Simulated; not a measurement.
Crystal: SiC.

```xyz
2
Lattice="0.0000 2.4175 2.4175 2.4175 0.0000 2.4175 2.4175 2.4175 0.0000" Properties=species:S:1:pos:R:3 pbc="T T T"
Si    0.0000    0.0000    0.0000
C     2.4175    2.4175    2.4175
```

The cell was built by a generator and needn't be a form met in nature.

| Property | Result |
| --- | --- |
| Program | unnamed code |
| Task | relaxation of cell and atoms |
| Functional | PBEsol |
| Dispersion | D3(BJ) |
| Potentials or basis | built-in PAW |
| Cutoff | 420 eV (not typed: the program's choice for these potentials) |
| k mesh | 10 × 10 × 10 |
| Occupations | fermi-dirac, width 0.05 eV |
| Spin | no spin polarisation |

At the start: volume 14.13 Å³/atom.

Q: Where does the relaxation end?

A: It ends after 10 steps and the volume is 8.01 Å³/atom (-43.3 %); space group Fm-3m (No. 225, to 0.05 Å).

Step by step:
```tsv
step	energy change (eV)	largest force (eV/Å)	volume (Å³)
1	0.0000	0.0000	28.26
2	-0.9565	0.0000	24.32
3	-1.9060	0.0000	20.77
4	-2.5532	0.0000	17.58
5	-2.6231	0.0000	15.27
6	-2.6563	0.0000	16.06
7	-2.6563	0.0000	16.05
8	-2.6532	0.0000	16.05
9	-2.6533	0.0000	16.03
10	-2.6532	0.0000	16.03
```

Final structure:
```
CELL_PARAMETERS angstrom
0.00000 2.00122 2.00122
2.00122 0.00000 2.00122
2.00122 2.00122 0.00000
ATOMIC_POSITIONS crystal
Si 0.00000 0.00000 0.00000
C 0.50000 0.50000 0.50000
```

Caveat: the volume moved by over 15 %; the plane-wave basis is chosen anew once the cell has moved, so the energies of steps on either side of that aren't comparable; the pressure holds a Pulay correction of +0.3 GPa for the finite cutoff; pairwise dispersion overbinds metals, which lowers pressure and volume; the PAW data sets come from PBE, with cores solved anew for the run's functional, which leaves a small shift of forces and pressure.

Time and hardware: the PBEsol+D3(BJ) cell relaxation behind this (2 atoms in its input) needed 5.7 s of wall time on 2 threads of Arm Neoverse V1, with a peak memory of 0.28 GiB. The command was `dft run input.yaml --threads 2 --pin off --max-ram 5632MiB --backend cpu --events-out ev --progress --plain --runs-dir out`. The host was shared, so the time is rough. The program was a development build.
